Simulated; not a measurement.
This guess for Nd2BeCl is about to be relaxed.

```yaml
crystal:
  lattice:
    - [-2.66882, 2.66882, 5.32992]
    - [2.66882, -2.66882, 5.32992]
    - [2.66882, 2.66882, -5.32992]
  atoms:
    - { symbol: Nd, position: [0.25216, 0.25216, 0.00000] }
    - { symbol: Nd, position: [0.49784, 0.99784, 0.50000] }
    - { symbol: Nd, position: [0.74784, 0.74784, 0.00000] }
    - { symbol: Nd, position: [0.00216, 0.50216, 0.50000] }
    - { symbol: Be, position: [0.50000, 0.50000, 0.00000] }
    - { symbol: Be, position: [0.25000, 0.75000, 0.50000] }
    - { symbol: Cl, position: [0.00000, 0.00000, 0.00000] }
    - { symbol: Cl, position: [0.75000, 0.25000, 0.50000] }
```

All numbers below come from DFT PBE, scalar-relativistic, plane waves, PAW, and for the lanthanide a 4f-in-core norm-conserving potential. Cutoff 660 eV, Gaussian smearing, Γ-centred meshes. Cell and atoms relax first on a coarse mesh, the cell is then made exact in the group found at 0.06 to 0.08 Å, and last on a converged mesh; the steps can't lower the symmetry of their start. No spin polarisation.

A guess keeps its type if space group and coordination stay and the shape of the cell changes little (axis ratios within about 15 %, angles within 6°); the volume may change.

Problem. Does this structure survive the relaxation?

Solution. It keeps its type. The symmetry stays I4_1/amd (No. 141). The volume per atom grows by 28.9 %, from 19.0 to 24.5 Å³. The shortest distance goes from 2.64 Å (Nd–Be) to 2.88 Å (Nd–Be). The ratio c/a of the conventional cell changes by a factor of 1.02. Counting neighbours within 15 % of an atom's shortest distance, the start has Be 6, Cl 6, Nd 6 and the end Be 6, Cl 6, Nd 6.

The last run used an 8×8×8 mesh for its 8-atom cell and Gaussian smearing of 0.10 eV. A later test with randomly moved atoms came back to the same energy, though modes that don't fit the test's cell weren't probed.

The lanthanide is trivalent by construction, without f bands, f moments or other valences.

Cost: of two of the runs behind this (PBE cell relaxation; inputs of 8 atoms), the shorter needed 49 s of wall time and the longer 4 min, on one thread of Arm Neoverse V2. Launch command: `dft run input.yaml --threads 1 --pin off --max-ram 2816MiB --backend cpu --events-out ev --progress --plain --runs-dir out`. The hosts were shared with other jobs. The program was a development build.
